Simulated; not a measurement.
## In₂SbAs (ordering on zincblende): the band gap by level of theory

All numbers come from a plane-wave code. The calculation is non-magnetic, and the structure need not be a phase that has been made.

Structure: In₂SbAs, ordered on the zincblende lattice (R3m) with 4 atoms a cell, at its r2SCAN minimum. The symmetry is R3m (No. 160, trigonal); a = 4.482 Å, c = 21.959 Å in the conventional setting, 31.84 Å³ an atom. As is surrounded by 4 In at 2.65–2.71 Å; Sb is surrounded by 4 In at 2.79–2.84 Å; In is surrounded by 3 As at 2.71 Å and 1 Sb at 2.84 Å; In is surrounded by 1 As at 2.65 Å and 3 Sb at 2.79 Å.

```
CELL_PARAMETERS angstrom
2.24124 1.29398 7.31968
-2.24124 1.29398 7.31968
0.00000 -2.58796 7.31968
ATOMIC_POSITIONS crystal
As 0.99964 0.99964 0.99964
Sb 0.50053 0.50053 0.50053
In 0.62972 0.62972 0.62972
In 0.12012 0.12012 0.12012
```

On this one geometry the levels give:
```json
{"level": "PBE", "k mesh": "6×6×6", "gap (eV)": "none (overlap 0.03)", "kind": "–", "edges": "–", "least direct gap (eV)": "–", "rough cost": "30 core-seconds"}
{"level": "PBE+SOC", "k mesh": "6×6×6", "gap (eV)": "0.03", "kind": "direct", "edges": "Γ–T (0.33)", "least direct gap (eV)": "0.03", "rough cost": "2.1 core-minutes"}
{"level": "r2SCAN", "k mesh": "6×6×6", "gap (eV)": "0", "kind": "–", "edges": "–", "least direct gap (eV)": "–", "rough cost": "40 core-seconds"}
```
All runs use a smearing of 0.02 eV.
Wave cutoffs: 420 eV, 500 eV (r2SCAN).
Costs come from shared machines and give only the order; PBE's includes the band path. The runs had 2 threads of Arm Neoverse V1, on a shared host.

r2SCAN gives a gap of zero: filled and empty bands touch at Γ. The PBE+SOC gap is direct at Γ–T (0.33 of the way from Γ): 0.03 eV. (This is within a few times the smearing of 0.02 eV, so the filling near the edges can be smeared.) With so small a gap spin-orbit coupling can invert the bands, which the size of the gap doesn't show: the edges may have crossed and parted again.

The levels disagree on the kind of gap: direct with PBE+SOC; zero gap with r2SCAN; no gap with PBE.

Only the levels marked +SOC include spin-orbit coupling.

Gaps or overlaps of about a tenth of an eV are at the limit of these meshes: between the points read a gap can be smaller or closed.
